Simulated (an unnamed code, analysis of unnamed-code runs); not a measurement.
# PbO (Pbcm): a line between two O sites for an added hole, part 2 of 3

Aim: the energy barrier that a trapped hole meets when it moves from one O atom to another one nearby in PbO (Pbcm). The model is a cell of 64 host atoms.

unnamed code; plane-wave PAW DFT, PBEsol+U; relaxation of all atoms of a supercell at fixed charge in a uniform background; PAW set soft_1.

So far. Step 2 (The cell without the carrier): The largest displacement from an ideal site is 0.151 Å. The cell has lost symmetry on the way: at this sampling the host distorts without any carrier, the carrier can change that, and the distances below mix its own distortion with the host's.

## Step 3: The hole on the first site

The nearest neighbour or neighbours of the site start displaced and the site's starting moment is changed by the carrier's spin, since a carrier doesn't trap itself in the undistorted lattice.

File A.relax/input.yaml:

```yaml
crystal:
  lattice:
    - [11.8847243, 0.0, 0.0]
    - [0.0, 11.08604473, 0.0]
    - [0.0, 0.0, 9.42584008]
  atoms:
    - { symbol: Pb, position: [0.11252, 0.007293, 0.372151] }
    - { symbol: Pb, position: [0.386922, 0.493327, 0.127315] }
    - { symbol: Pb, position: [0.386887, 0.257332, 0.377309] }
    - { symbol: Pb, position: [0.112547, 0.243278, 0.122198] }
    - { symbol: O, position: [0.435795, 0.450504, 0.360028] }
    - { symbol: O, position: [0.063643, 0.050107, 0.139254] }
    - { symbol: O, position: [0.063699, 0.200509, 0.389233] }
    - { symbol: O, position: [0.435742, 0.30015, 0.110017] }
    - { symbol: Pb, position: [0.112499, 0.00728, 0.872176] }
    - { symbol: Pb, position: [0.374829, 0.489556, 0.627292] }
    - { symbol: Pb, position: [0.386911, 0.257339, 0.87723] }
    - { symbol: Pb, position: [0.112583, 0.243256, 0.622168] }
    - { symbol: O, position: [0.435848, 0.450479, 0.860012] }
    - { symbol: O, position: [0.063658, 0.050096, 0.639246] }
    - { symbol: O, position: [0.063703, 0.200491, 0.889245] }
    - { symbol: O, position: [0.435792, 0.300161, 0.610046] }
    - { symbol: Pb, position: [0.112613, 0.507355, 0.372204] }
    - { symbol: Pb, position: [0.386916, 0.9933, 0.127292] }
    - { symbol: Pb, position: [0.386982, 0.757301, 0.377261] }
    - { symbol: Pb, position: [0.112597, 0.743335, 0.122219] }
    - { symbol: O, position: [0.435813, 0.95048, 0.360019] }
    - { symbol: O, position: [0.063791, 0.550142, 0.139217] }
    - { symbol: O, position: [0.063766, 0.700548, 0.389213] }
    - { symbol: O, position: [0.435888, 0.800153, 0.110021] }
    - { symbol: Pb, position: [0.112659, 0.507374, 0.872164] }
    - { symbol: Pb, position: [0.386922, 0.993282, 0.627263] }
    - { symbol: Pb, position: [0.386956, 0.757297, 0.877339] }
    - { symbol: Pb, position: [0.112578, 0.743351, 0.622209] }
    - { symbol: O, position: [0.435775, 0.950483, 0.86001] }
    - { symbol: O, position: [0.0638, 0.55013, 0.639208] }
    - { symbol: O, position: [0.063755, 0.700556, 0.889214] }
    - { symbol: O, position: [0.435847, 0.800132, 0.609989] }
    - { symbol: Pb, position: [0.612478, 0.007354, 0.377277] }
    - { symbol: Pb, position: [0.887089, 0.493344, 0.122148] }
    - { symbol: Pb, position: [0.887018, 0.257392, 0.3722] }
    - { symbol: Pb, position: [0.612433, 0.24334, 0.127275] }
    - { symbol: O, position: [0.935905, 0.45057, 0.389208] }
    - { symbol: O, position: [0.563582, 0.050162, 0.110047] }
    - { symbol: O, position: [0.563556, 0.200502, 0.360039] }
    - { symbol: O, position: [0.935857, 0.300149, 0.139208] }
    - { symbol: Pb, position: [0.61246, 0.007325, 0.877309] }
    - { symbol: Pb, position: [0.887086, 0.493348, 0.62221] }
    - { symbol: Pb, position: [0.887041, 0.257381, 0.872162] }
    - { symbol: Pb, position: [0.612476, 0.243316, 0.627294] }
    - { symbol: O, position: [0.93596, 0.450555, 0.889183] }
    - { symbol: O, position: [0.563595, 0.050164, 0.61003] }
    - { symbol: O, position: [0.563611, 0.200495, 0.860038] }
    - { symbol: O, position: [0.935913, 0.300154, 0.6392] }
    - { symbol: Pb, position: [0.615453, 0.504853, 0.362134] }
    - { symbol: Pb, position: [0.886951, 0.993275, 0.12217] }
    - { symbol: Pb, position: [0.887039, 0.757269, 0.372171] }
    - { symbol: Pb, position: [0.612559, 0.743287, 0.127295] }
    - { symbol: O, position: [0.935843, 0.950451, 0.389255] }
    - { symbol: O, position: [0.563622, 0.550136, 0.110006] }
    - { symbol: O, position: [0.563674, 0.700461, 0.359978] }
    - { symbol: O, position: [0.935878, 0.800117, 0.139244] }
    - { symbol: Pb, position: [0.615464, 0.504863, 0.892486] }
    - { symbol: Pb, position: [0.886961, 0.993254, 0.622153] }
    - { symbol: Pb, position: [0.887023, 0.757277, 0.872212] }
    - { symbol: Pb, position: [0.615722, 0.756393, 0.627308] }
    - { symbol: O, position: [0.935788, 0.950487, 0.889246] }
    - { symbol: O, position: [0.563633, 0.550158, 0.609989], spin: 1.0 }
    - { symbol: O, position: [0.563628, 0.70046, 0.860007] }
    - { symbol: O, position: [0.935851, 0.800082, 0.639259] }
total_charge: 1
basis:
  ecutwfc: 420
  xc_grid: 2
hamiltonian:
  xc: pbesol
  hubbard:
    sites: [{ species: O, l: p, u_eff: 7.0 }]
    projectors: ortho-atomic
  pseudopotentials: { kind: paw, paw: { folder: soft_1 }, xc_functional: pbe }
kpoints:
  mp_grid: { grid: [1, 1, 1] }
magnetization:
  spin_polarized: true
  initial_magnetization: 1
  spin_locking: { lock_magnetization: hard }
scf:
  occupations: { method: fermi_dirac, width: 0.01 }
  max_iter: 120
  lower_state_search: "off"
output:
  forces: true
relax:
  f_tol: 0.015
  max_steps: 70
  escape_saddle: false
checkpoint:
  write: "../A.relax.run"
  compress: false
  write_wavefunctions: true
  write_every: 100000
```

Run with:

```
dft run input.yaml --threads 8 --pin off --max-ram 17899MiB --backend cpu --events-out ev --progress --plain --runs-dir out
```

Numbers of over 12 decimals in the logs are rounded to 6 here.

Output:

```text
[...]
Crystal: 64 atoms, lattice volume = 1241.898 Å³
Basis set: ecut = 420 eV, 24293 PW (Γ), exchange–correlation on 160×150×128 points (8 copies of the dense FFT grid, shifted against one another)
Bands: 384, of which v1, the nominal top of the filled ones, is band 320 counted from 1 (319 counted from 0)
Symmetry: 1 space group operations
[...]
k-points: 1
[...]
Starting moments: Σ|m| = 1 μB on 1 of 64 sites
[...]
SCF iter   1: F=—  HF=-394069.589361 eV  |F-HF|=—  |Δ(HF+E_count)|=         —  Δρ=2.88e-2 (↑2.78e-2 ↓2.88e-2)  dr2=4.58e1  dr2_m=1.98e-1  M=1.000 μB ∫|m|=1.378 μB  β_m=0.30  ethr=3.10e-3  ⟨swp⟩=6.0  Hψ=2932  notcnv=0  defer=50
[...]
spin=Collinear: Resta preconditioning applied to the charge; magnetization (m = ρ↑ − ρ↓) channel mixes plain (no charge-response kernel on spin).
SCF iter   2: F=—  HF=-394074.390960 eV  |F-HF|=—  |Δ(HF+E_count)|=    4.80e0  Δρ=1.77e-2 (↑1.68e-2 ↓1.77e-2)  dr2=1.60e1  dr2_m=1.18e-1  M=1.000 μB ∫|m|=1.292 μB  β_m=0.53  ethr=3.10e-3  ⟨swp⟩=2.0  Hψ=1019  notcnv=0  defer=120
[...]
SCF iter  29: F=-394081.758943 eV  HF=-394081.758942 eV  |F-HF|=9.77e-7  |Δ(HF+E_count)|=   8.68e-6  Δρ=8.15e-6 (↑1.69e-6 ↓8.15e-6)  dr2=4.39e-7  dr2_m=1.92e-7  M=1.000 μB ∫|m|=1.158 μB  ethr=1.30e-10  ⟨swp⟩=1.5  Hψ=2685  notcnv=0
SCF 1 converged in 29 iterations: F = -394081.758943 eV  dr2 = 4.39e-7
[...]
relax step   1: F+E_penalty+E_count = -394081.75894344 eV  Δ(F+E_penalty+E_count) = +0.000e0 eV  max|allowed force component| = 7.044e-1 eV/Å  Δτ_max = 0.0000 Å  (29 SCF iters, dr2 threshold 5.63e-6 eV, accepted)
[...]
relax step   2: F+E_penalty+E_count = -394081.82015862 eV  Δ(F+E_penalty+E_count) = -6.122e-2 eV  max|allowed force component| = 4.562e-1 eV/Å  Δτ_max = 0.1684 Å  (13 SCF iters, dr2 threshold 3.10e-5 eV, accepted)
relax step   3: F+E_penalty+E_count = -394081.97085359 eV  Δ(F+E_penalty+E_count) = -1.507e-1 eV  max|allowed force component| = 1.240e-1 eV/Å  Δτ_max = 0.0978 Å  (11 SCF iters, dr2 threshold 1.30e-5 eV, accepted)
relax step   4: F+E_penalty+E_count = -394081.97971284 eV  Δ(F+E_penalty+E_count) = -8.859e-3 eV  max|allowed force component| = 8.048e-2 eV/Å  Δτ_max = 0.0341 Å  (11 SCF iters, dr2 threshold 1.14e-6 eV, accepted)
relax step   5: F+E_penalty+E_count = -394081.98654104 eV  Δ(F+E_penalty+E_count) = -6.828e-3 eV  max|allowed force component| = 5.797e-2 eV/Å  Δτ_max = 0.0500 Å  (18 SCF iters, dr2 threshold 4.79e-7 eV, accepted)
relax step   6: F+E_penalty+E_count = -394081.98958649 eV  Δ(F+E_penalty+E_count) = -3.045e-3 eV  max|allowed force component| = 4.082e-2 eV/Å  Δτ_max = 0.0217 Å  (9 SCF iters, dr2 threshold 1.41e-6 eV, accepted)
relax step   7: F+E_penalty+E_count = -394081.99229323 eV  Δ(F+E_penalty+E_count) = -2.707e-3 eV  max|allowed force component| = 3.012e-2 eV/Å  Δτ_max = 0.0370 Å  (16 SCF iters, dr2 threshold 8.26e-7 eV, accepted)
relax step   8: F+E_penalty+E_count = -394081.99304112 eV  Δ(F+E_penalty+E_count) = -7.479e-4 eV  max|allowed force component| = 1.708e-2 eV/Å  Δτ_max = 0.0171 Å  (12 SCF iters, dr2 threshold 4.50e-7 eV, accepted)
SCF iter   1: F=—  HF=-394081.993483 eV  |F-HF|=—  |Δ(HF+E_count)|=         —  Δρ=3.94e-4 (↑2.64e-4 ↓3.94e-4)  dr2=2.50e-3  dr2_m=2.69e-4  M=1.000 μB ∫|m|=1.144 μB  β_m=0.30  ethr=3.77e-6  ⟨swp⟩=6.5  Hψ=2355  notcnv=0  defer=119
[...]
SCF iter   7: F=-394081.993345 eV  HF=-394081.993345 eV  |F-HF|=9.08e-9  |Δ(HF+E_count)|=   7.14e-8  Δρ=1.16e-6 (↑8.03e-7 ↓1.16e-6)  dr2=2.99e-8  dr2_m=2.30e-9  M=1.000 μB ∫|m|=1.144 μB  ethr=9.88e-12  ⟨swp⟩=2.0  Hψ=2276  notcnv=0
SCF 9 converged in 7 iterations: F = -394081.993345 eV  dr2 = 2.99e-8
relax step   9: F+E_penalty+E_count = -394081.99334506 eV  Δ(F+E_penalty+E_count) = -3.039e-4 eV  max|allowed force component| = 8.005e-3 eV/Å  Δτ_max = 0.0070 Å  (7 SCF iters, accepted)
NSCF: frozen V_eff on 1 k-points
[...]
SCF converged after 7 iterations
Stability checked in part: among states of this total moment the steps that led to this state did not find it unstable. No probe was made; neither looks for a lower state of another moment (fixed_total_moment; see scf.lower_state_search)
Magnetization: 1.0000 μB (320.0000 up, 319.0000 down)
Absolute magnetization: 1.1443 μB (∫|ρ↑−ρ↓|, with the PAW one-centre terms)
[...]
Per-site moments (μB) at R_I (Å): [(5.998431113360621e-6, 0.905819), (3.224853479373468e-5, 0.915882), (-7.052164734837751e-8, 0.905058), [... 61 left out ...]
Free energy (F): -394081.993345 eV
[...]
Internal energy: -394081.993345 eV  (E = F + TS)
E sigma→0 (E₀):  -394081.993345 eV
Fermi energy:    8.410988 (↑ 8.904359, ↓ 8.407446) eV
[...]
--- Forces (eV/Å), atoms counted from 1 ---
  atom   1  Pb    -0.00185991    -0.00136147    -0.00360554
  atom   2  Pb     0.00438496    -0.00014599    -0.00200674
  [... 2 atoms left out ...]
  atom   5  O      0.00421400     0.00457459    -0.00165434
  [... 4 atoms left out ...]
  atom  10  Pb    -0.00155511    -0.00534547     0.00171862
  [... 8 atoms left out ...]
  atom  19  Pb    -0.00070779    -0.00008713    -0.00128600
  [... 12 atoms left out ...]
  atom  32  O      0.00756271     0.00367263     0.00034972
  [... 16 atoms left out ...]
  atom  49  Pb    -0.00702049     0.00392576     0.00800489
  [... 4 atoms left out ...]
  atom  54  O     -0.00496505    -0.00068428    -0.00351218
  atom  55  O      0.00285918    -0.00594404    -0.00114871
  [... 4 atoms left out ...]
  atom  60  Pb    -0.00687518     0.00139736    -0.00117737
  [... 1 atom left out ...]
  atom  62  O      0.00134978    -0.00298693     0.00074501
  atom  63  O      0.00520788     0.00230259    -0.00056833
  [... 1 atom left out ...]
  max |Σ_I F_I| component: 3.11e-5 eV/Å
--- Band table (eV) ---
[...]
Occupation matrices written to <dir>
--- Relaxed structure (9 steps of the walk, 9 accepted, 0 SCFs on fresh bases) ---
  F+E_penalty+E_count = -394081.99334506 eV   max|allowed force component| = 8.005e-3 eV/Å
  atoms:
    - { symbol: Pb, position: [0.113168, 0.019573, 0.374880] }
    - { symbol: Pb, position: [0.379821, 0.480290, 0.127460] }
    [... 2 atoms left out ...]
    - { symbol: O, position: [0.435922, 0.438731, 0.356637] }
    [... 4 atoms left out ...]
    - { symbol: Pb, position: [0.375179, 0.471515, 0.625422] }
    [... 8 atoms left out ...]
    - { symbol: Pb, position: [0.387746, 0.743506, 0.378503] }
    [... 12 atoms left out ...]
    - { symbol: O, position: [0.437756, 0.787457, 0.608946] }
    [... 16 atoms left out ...]
    - { symbol: Pb, position: [0.614753, 0.491329, 0.346481] }
    [... 4 atoms left out ...]
    - { symbol: O, position: [0.561561, 0.539524, 0.109810] }
    - { symbol: O, position: [0.565969, 0.684195, 0.363109] }
    [... 4 atoms left out ...]
    - { symbol: Pb, position: [0.616204, 0.747550, 0.629387] }
    [... 1 atom left out ...]
    - { symbol: O, position: [0.565940, 0.537300, 0.603004] }
    - { symbol: O, position: [0.565220, 0.689283, 0.854793] }
    [... 1 atom left out ...]
```

Elapsed: 4.1 min, on 8 threads of Arm Neoverse V2, shared host; peak memory 2.7 GiB.

Relaxation path:

```csv
step,energy less that of the first step (eV),largest force component (eV/Å)
1,0.0000,0.7044
2,-0.0612,0.4562
3,-0.2119,0.1240
4,-0.2208,0.0805
5,-0.2276,0.0580
6,-0.2306,0.0408
7,-0.2333,0.0301
8,-0.2341,0.0171
9,-0.2344,0.0080
```

The atoms that moved most (Å):

```csv
atom,dx,dy,dz,length
Pb49,-0.008,-0.150,-0.148,0.211
Pb10,0.004,-0.200,-0.018,0.201
O55,0.027,-0.180,0.030,0.185
Pb36,0.022,-0.168,-0.044,0.175
O16,-0.039,-0.165,-0.036,0.173
Pb3,0.006,-0.155,-0.064,0.168
Pb2,-0.084,-0.145,0.001,0.167
O21,0.018,-0.162,-0.020,0.164
```

The moves above count from the input, in which the site's nearest neighbours were already displaced; the distances below compare with the cell without the carrier.

Distances from O62 without and with the hole:

```csv
atom,without (Å),with (Å)
Pb10,2.20,2.39
Pb60,2.22,2.42
Pb49,2.32,2.54
Pb57,2.63,2.75
O55,2.89,2.79
```

The largest changes of the moments are 0.86 μB on O62, 0.02 μB on O55 and 0.01 μB on O54. The largest part sits on the chosen site.

## Step 4: The hole on the second site

The same start is made on the second site, to get the end of the hop.

File B.relax/input.yaml:

```yaml
crystal:
  lattice:
    - [11.8847243, 0.0, 0.0]
    - [0.0, 11.08604473, 0.0]
    - [0.0, 0.0, 9.42584008]
  atoms:
    - { symbol: Pb, position: [0.11252, 0.007293, 0.372151] }
    - { symbol: Pb, position: [0.386922, 0.493327, 0.127315] }
[... 2 atom lines left out ...]
    - { symbol: O, position: [0.435795, 0.450504, 0.360028] }
[... 26 atom lines left out ...]
    - { symbol: O, position: [0.435847, 0.800132, 0.609989] }
[... 16 atom lines left out ...]
    - { symbol: Pb, position: [0.615706, 0.494209, 0.377305] }
[... 5 atom lines left out ...]
    - { symbol: O, position: [0.563674, 0.700461, 0.359978], spin: 1.0 }
[... 4 atom lines left out ...]
    - { symbol: Pb, position: [0.615469, 0.745749, 0.642479] }
[... 1 atom line left out ...]
    - { symbol: O, position: [0.563633, 0.550158, 0.609989] }
[... 1 atom line left out ...]
    - { symbol: O, position: [0.935851, 0.800082, 0.639259] }
total_charge: 1
basis:
  ecutwfc: 420
  xc_grid: 2
hamiltonian:
  xc: pbesol
  hubbard:
    sites: [{ species: O, l: p, u_eff: 7.0 }]
    projectors: ortho-atomic
  pseudopotentials: { kind: paw, paw: { folder: soft_1 }, xc_functional: pbe }
kpoints:
  mp_grid: { grid: [1, 1, 1] }
magnetization:
  spin_polarized: true
  initial_magnetization: 1
  spin_locking: { lock_magnetization: hard }
scf:
  occupations: { method: fermi_dirac, width: 0.01 }
  max_iter: 120
  lower_state_search: "off"
output:
  forces: true
relax:
  f_tol: 0.015
  max_steps: 70
  escape_saddle: false
checkpoint:
  write: "../B.relax.run"
  compress: false
  write_wavefunctions: true
  write_every: 100000
```

Output:

```text
[...]
Crystal: 64 atoms, lattice volume = 1241.898 Å³
Basis set: ecut = 420 eV, 24293 PW (Γ), exchange–correlation on 160×150×128 points (8 copies of the dense FFT grid, shifted against one another)
Bands: 384, of which v1, the nominal top of the filled ones, is band 320 counted from 1 (319 counted from 0)
Symmetry: 1 space group operations
[...]
k-points: 1
[...]
Starting moments: Σ|m| = 1 μB on 1 of 64 sites
[...]
SCF iter   1: F=—  HF=-394069.589789 eV  |F-HF|=—  |Δ(HF+E_count)|=         —  Δρ=2.88e-2 (↑2.78e-2 ↓2.88e-2)  dr2=4.58e1  dr2_m=1.98e-1  M=1.000 μB ∫|m|=1.382 μB  β_m=0.30  ethr=3.10e-3  ⟨swp⟩=6.0  Hψ=2944  notcnv=0  defer=51
[...]
F+E_penalty+E_count = -394081.99334740 eV   max|allowed force component| = 7.906e-3 eV/Å
  atoms:
    - { symbol: Pb, position: [0.112566, -0.004807, 0.374932] }
    - { symbol: Pb, position: [0.387751, 0.507132, 0.128500] }
    [... 2 atoms left out ...]
    - { symbol: O, position: [0.437761, 0.463181, 0.358947] }
    [... 4 atoms left out ...]
    - { symbol: Pb, position: [0.386260, 0.504996, 0.623409] }
    [... 8 atoms left out ...]
    - { symbol: Pb, position: [0.375174, 0.779123, 0.375422] }
    [... 12 atoms left out ...]
    - { symbol: O, position: [0.434327, 0.811492, 0.602608] }
    [... 16 atoms left out ...]
    - { symbol: Pb, position: [0.616208, 0.503092, 0.379386] }
    [... 4 atoms left out ...]
    - { symbol: O, position: [0.565972, 0.566445, 0.113110] }
    - { symbol: O, position: [0.565936, 0.713339, 0.353005] }
    [... 4 atoms left out ...]
    - { symbol: Pb, position: [0.609264, 0.753338, 0.635774] }
    [... 1 atom left out ...]
    - { symbol: O, position: [0.565224, 0.561356, 0.604795] }
    - { symbol: O, position: [0.561561, 0.711116, 0.859809] }
    [... 1 atom left out ...]
[key lines of the parts left out:]
SCF converged after 7 iterations
Magnetization: 1.0000 μB (320.0000 up, 319.0000 down)
Free energy (F): -394081.993347 eV
Fermi energy:    8.410976 (↑ 8.904356, ↓ 8.407434) eV
```

Wall time 4.2 min (8 threads); peak memory 2.7 GiB.

Distances from O55 without and with the hole:

```csv
atom,without (Å),with (Å)
Pb19,2.20,2.39
Pb49,2.22,2.42
Pb52,2.32,2.54
Pb60,2.63,2.75
O54,2.89,2.79
```

The largest changes of the moments are 0.86 μB on O55, 0.02 μB on O54 and 0.01 μB on O63. The largest part sits on the chosen site.

(Part 2 of 3 ends here.)

[Logs are printed without paths, hosts, clocks, repeated set-up lines and the standing remarks that a program may print on its own settings, such as how far it seeks lower states.]

[Hosts, paths, dates, database ids (printed as entryN), source tags and the programs' standing remarks are cut or masked in the printed files.]
